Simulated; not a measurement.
# Single point on Hf3Zn

Cell: Hf3Zn placed on the sites of the Cu3Au structure (a generated, not necessarily known, phase), then sheared and rattled.

Level of theory: DFT, PBE, all-electron PAW datasets generated for the cell (no frozen core), scalar-relativistic valence, Dirac core shells, point nucleus (development build). 2×2×2 (shift 0.5, 0.5, 0.5 mesh steps) k-points (coarse, not zone-converged), Fermi–Dirac occupations at kT = 0.15 eV. For a metal, stress, forces and moments on so few k-points can be far from the converged ones. The run is spin-unpolarised. Labels count atoms in the order given.

```
CELL_PARAMETERS angstrom
4.12913 -0.21156 -0.10041
-0.21156 3.98427 0.05839
-0.10041 0.05839 3.86988
ATOMIC_POSITIONS crystal
Zn 0.97580 0.95254 0.84837
Hf 0.95828 0.38204 0.27201
Hf 0.48786 0.90382 0.31270
Hf 0.48917 0.42026 0.81403
```

What forces and pressure does this calculation give?


```
atom  Fx (eV/Å)  Fy (eV/Å)  Fz (eV/Å)
 Zn1      0.335     -2.223     -2.252
 Hf2      2.369      2.269      3.029
 Hf3     -1.520     -0.292      1.009
 Hf4     -1.184      0.246     -1.785
```

Stress xx yy zz yz xz xy in GPa, positive in compression: 37.46 46.60 47.61 1.79 1.93 5.28.

| Quantity | Value |
| --- | --- |
| Pressure | 43.89 GPa |
| Largest force | 4.465 eV/Å |
